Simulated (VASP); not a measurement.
PrO, 2 atoms in the cell. Symmetry: Pm-3m, No. 221, cubic system. The conventional cell has a = 2.864 Å, b = 2.864 Å, c = 2.864 Å, α = 90.00°, β = 90.00°, γ = 90.00°. Pr (site symmetry m-3m) is surrounded by 8 O at 2.48 Å. Around O (site symmetry m-3m) lie 8 Pr at 2.48 Å. The cell comes from a database or a generator and needn't be the stable form of this composition.

* Program: VASP 6.6.1
* Task: single point
* Functional: LDA
* Potentials or basis: VASP PAW PBE potentials, release 64 (Pr, O)
* Cutoff: 520 eV
* k mesh: 7 × 7 × 7
* Occupations: gaussian, width 0.05 eV
* Spin: collinear spin, random start
* Starting moments: [0.98, 0.0] μB
* Hubbard terms: Pr f U = 2 eV
* Further INCAR settings: ALGO = Normal; EDIFF = 1e-06; NBANDS = 20

Potentials or basis: VASP PAW PBE potentials, release 64 (Pr, O).

The run is started by

```console
$ cat potpaw_PBE.64/Pr/POTCAR potpaw_PBE.64/O/POTCAR > POTCAR
$ mpirun -np 1 vasp_std > vasp.out
```

Hardware: 1 thread of AMD EPYC 9R45 96-Core Processor (Zen 5) (shared host).

Problem. How long does it take, and how much memory?

Solution. Wall time 17 s on 1 thread of AMD EPYC 9R45 96-Core Processor (Zen 5) (shared host), peak memory 0.12 GiB. Counts: scf iterations 18, k points 20.
